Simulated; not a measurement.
Computed with DFT PBE, scalar-relativistic, plane waves, PAW. Settings: cutoff 420 eV, Γ-centred meshes spaced at most about 0.3 Å⁻¹ (2π included), Gaussian smearing. No spin polarisation in the final relaxations.

Temperature and zero-point effects are left out.

Two relaxed structures of AlIn3N4:

A.

```
Al In N
1.0
     4.87833    0.00000    0.00000
     0.00000    4.87833    0.00000
     0.00000    0.00000    4.87833
Al In N
1 3 4
Direct
  0.00000 0.00000 0.00000
  0.00000 0.50000 0.50000
  0.50000 0.00000 0.50000
  0.50000 0.50000 0.00000
  0.22888 0.22888 0.77112
  0.22888 0.77112 0.22888
  0.77112 0.22888 0.22888
  0.77112 0.77112 0.77112
```

B.

```
Al In N
1.0
     3.44326    0.00000    0.00000
     0.00000    3.44326    0.00000
     0.00000    0.00000    9.80559
Al In N
1 3 4
Direct
  0.50000 0.50000 0.50000
  0.00000 0.00000 0.73149
  0.50000 0.50000 0.00000
  0.00000 0.00000 0.26851
  0.50000 0.00000 0.13418
  0.00000 0.50000 0.40445
  0.50000 0.00000 0.59555
  0.00000 0.50000 0.86582
```

Question: Which form is favoured at zero pressure, and by what margin per atom?

Answer: A is lower, by 12 meV/atom. A has Al and In ordered on zinc blende sites, space group P-43m (No. 215), 14.5 Å³/atom and a gap of 0.42 eV on its mesh; B has Al and In ordered on zinc blende sites, space group P-4m2 (No. 115), 14.5 Å³/atom and a gap of 0.16 eV. In A, around Al lie 4 N at 1.93 Å; around In lie 4 N at 2.18 Å; N has 1 Al at 1.93 Å and 3 In at 2.18 Å. In B, Al has 4 N at 1.96 Å; around In on a site of symmetry 2mm lie 4 N at 2.17–2.18 Å; around N on its first site lie 4 In at 2.17 Å; 2 more sites not described. Both come from invented guesses.

Kohn–Sham gaps at this level usually fall short of measured ones. Cells relaxed within their symmetry can be saddle points.

Of two of the runs behind this (PBE cell relaxation; inputs of 8 atoms), the shorter took 13 s of wall time and the longer 33 s, on one thread of AMD EPYC 9R45 (Zen 5). Launch command: `dft run input.yaml --threads 1 --pin off --max-ram 2560MiB --backend cpu --events-out ev --progress --plain --runs-dir out`. The hosts were shared, so the times are rough. The program was a development build.
